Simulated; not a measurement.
The system is GaAs.

```xyz
2
Lattice="5.4563 0.0000 0.0000 0.0000 2.4543 2.0772 0.0000 -2.4543 2.0772" Properties=species:S:1:pos:R:3 pbc="T T T"
Ga    0.0000    0.0000    0.5733
As    0.0000    0.0000    2.8843
```

The cell was built by a generator and needn't be a form met in nature.

```yaml
Program: an electronic-structure code
Task: relaxation of cell and atoms
Functional: PBE
Dispersion: D3(BJ)
Potentials_or_basis: built-in PAW
Cutoff: "420 eV (not typed: the program's choice for these potentials)"
k_mesh: 5 × 8 × 8
Occupations: fermi-dirac, width 0.05 eV
Spin: no spin polarisation
```

At the start: volume 27.82 Å³/atom.

**Question.** How do energy, volume and symmetry change on relaxing?

**Answer.** It ends after 27 steps and the volume is 19.16 Å³/atom (-31.1 %); space group P4/mmm (No. 123, to 0.05 Å).

Step by step:
| step | energy change (eV) | largest force (eV/Å) | volume (Å³) |
| --- | --- | --- | --- |
| 1 | 0.0000 | 12.3630 | 55.63 |
| 2 | -2.2937 | 2.0367 | 59.46 |
| 3 | -2.9343 | 0.8381 | 61.96 |
| 4 | -3.2456 | 0.2847 | 63.38 |
| 5 | -3.3944 | 0.0679 | 63.42 |
| 6 | -3.4385 | 0.0125 | 60.55 |
| 7 | -3.4803 | 0.0146 | 57.14 |
| 8 | -3.5269 | 0.0358 | 53.70 |
| 9 | -3.5866 | 0.0492 | 50.20 |
| 10 | -3.6758 | 0.0563 | 46.86 |
| 11 | -3.8013 | 0.0558 | 43.62 |
| 12 | -3.9199 | 0.0561 | 40.47 |
| 13 | -4.0111 | 0.0331 | 37.40 |
| 14 | -4.1263 | 0.1191 | 36.86 |
| 15 | -4.1357 | 0.1439 | 37.43 |
| 16 | -4.1398 | 0.1171 | 37.34 |
| 17 | -4.1419 | 0.0006 | 37.08 |
| 18 | -4.1420 | 0.0000 | 37.08 |
| 19 | -4.1420 | 0.0000 | 37.07 |
| 20 | -4.2189 | 0.0000 | 37.07 |
| 21 | -4.2424 | 0.0001 | 37.89 |
| 22 | -4.2450 | 0.0002 | 38.38 |
| 23 | -4.2452 | 0.0000 | 38.39 |
| 24 | -4.2455 | 0.0001 | 38.36 |
| 25 | -4.2456 | 0.0003 | 38.31 |
| 26 | -4.2457 | 0.0000 | 38.31 |
| 27 | -4.2460 | 0.0000 | 38.31 |

Final structure:
```
Ga As
1.0
     2.55532    0.00000    0.00000
     0.00000    2.73826    2.73783
     0.00000   -2.73826    2.73783
Ga As
1 1
Direct
  0.00000 0.16615 0.16615
  0.00000 0.66615 0.66615
```

Caveat: the volume moved by over 15 %; the plane-wave basis is chosen anew once the cell has moved, so the energies of steps on either side of that aren't comparable.

Timing: a run of the PBE+D3(BJ) cell relaxation behind this (2 atoms in its input) took 3.1 min (wall time) on 2 threads of Intel Xeon at 2.7 GHz, with a peak memory of 0.45 GiB. The command was `dft run input.yaml --threads 2 --pin off --max-ram 5632MiB --backend cpu --events-out ev --progress --plain --runs-dir out`. The host was shared, and the program was a development build.
